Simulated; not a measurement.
## A strain series on TlBr (CsCl type): uniaxial along x, other directions held

TlBr built on the CsCl prototype, relaxed with r2SCAN, then strained (uniaxial along x, other directions held; changes of length per length, axes as in the cell below) with the atoms relaxed again within the symmetry that is left. The symmetry is Pm-3m (No. 221, cubic); a = 3.995 Å in the conventional setting, 31.88 Å³ an atom. Around Tl lie 8 Br at 3.46 Å; around Br lie 8 Tl at 3.46 Å. The values are computed, spin-unpolarised, and not measurements.

```xyz
2
Lattice="3.9949 0.0000 0.0000 0.0000 3.9949 0.0000 0.0000 0.0000 3.9949" Properties=species:S:1:pos:R:3 pbc="T T T"
Tl    0.0000    0.0000    0.0000
Br    1.9975    1.9975    1.9975
```

Gaps are the least over each mesh (PBE 6×6×6, r2SCAN 6×6×6, HSE06 4×4×4 when unstrained) and the special points, which keep their unstrained names; stress is the change from the unstrained cell, compression positive.

```csv
strain (%),"gap, PBE (eV)","gap, r2SCAN (eV)","gap, HSE06 (eV)","edges, HSE06","stress along the strain, r2SCAN (GPa)","energy rise, r2SCAN (meV/atom)"
-5.99,1.425,1.857,2.067,X → X,+3.01,17.3
-3.48,1.619,2.055,2.284,X → X,+1.62,5.7
-0.85,1.821,2.260,2.509,X → X,+0.37,0.4
0.0,1.885,2.325,2.581,X,0.00,0.0
+0.91,1.874,2.312,2.572,X → X,-0.38,0.3
```

With HSE06 the edges change from X → X (indirect) to X (direct) between -0.85 and 0.0 %. With HSE06 the edges change from X (direct) to X → X (indirect) between 0.0 and +0.91 %. With r2SCAN the edges change from X → X (indirect) to X (direct) between -0.85 and 0.0 %. With r2SCAN the edges change from X (direct) to X → X (indirect) between 0.0 and +0.91 %. With PBE the edges change from X → X (indirect) to X (direct) between -0.85 and 0.0 %. With PBE the edges change from X (direct) to X → X (indirect) between 0.0 and +0.91 %.

Spin-orbit coupling is left out; in compounds of Pb, Bi, Tl or Hg it can lower a gap by up to about 1 eV, split its edges or invert the bands.

The meshes of the hybrids are coarse, so their gaps aren't converged to the digits shown.

Wall times with 2 atoms in the input: PBE band structure, 1.5 s on 2 threads; PBE single point (4 runs), 0.98 to 4.5 s each on 4 threads; r2SCAN single point (5 runs), 2 to 8.7 s each on 2 to 4 threads; r2SCAN relaxation, 6.1 s on 2 threads; PBE relaxation, 8.4 s on 2 threads; HSE06 single point (5 runs), 14 to 93 s each on 2 to 4 threads. The processor wasn't recorded. Launch command of the longest: `dft run input.yaml --threads 4 --pin off --max-ram 3686MiB --backend cpu --events-out ev --progress --plain --runs-dir out`. The times give a sense of scale, and aren't a controlled comparison. The program was a development build.
